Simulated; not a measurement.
# Two states of FeP

```
CELL_PARAMETERS angstrom
5.13555 2.56777 2.56777
2.56777 5.13555 2.56777
2.56777 2.56777 5.13555
ATOMIC_POSITIONS crystal
Fe 0.00000 0.00000 0.00000
Fe 0.50000 0.50000 0.50000
P 0.25000 0.25000 0.25000
P 0.75000 0.75000 0.75000
```

Method: PBE, with U_eff = 2.26 eV on Fe d (all-electron-ortho-atomic projectors); PAW, plane waves to 420 eV, 6×6×6 Γ-centred mesh, fermi-dirac occupations (width 0.1 eV), atoms fixed.

State A: Fe1 up, Fe2 up (collinear spin). State B: Fe1 up, Fe2 down (collinear spin).

Q: Compare the two self-consistent states.

A: State A is lower by 7.3 meV an atom at zero smearing; in free energy at this smearing B lies +4.9 meV an atom from A. So small a gap isn't resolved on this mesh where a state is a metal.

```json
{"state": "A", "free energy (meV/atom)": "0.0", "largest moment in a small sphere (μB)": "3.11", "net moment (μB/cell)": "6.08", "gap on mesh (eV)": "metal", "pressure (GPa)": "-9.2", "largest force (eV/Å)": "0.09"}
{"state": "B", "free energy (meV/atom)": "4.9", "largest moment in a small sphere (μB)": "3.31", "net moment (μB/cell)": "0.00", "gap on mesh (eV)": "metal", "pressure (GPa)": "-6.8", "largest force (eV/Å)": "0.00"}
```

Origin: a known structure type with other elements, at an estimated volume, so it need not be a known compound. Caveats: the state breaks the symmetry of the cell; the k mesh is coarse if the cell is a metal.

Cost: of two timed runs behind this (inputs of 4 atoms), the shorter took 48 s of wall time and the longer 2.4 min, on one thread (processor not recorded). The program was a development build.
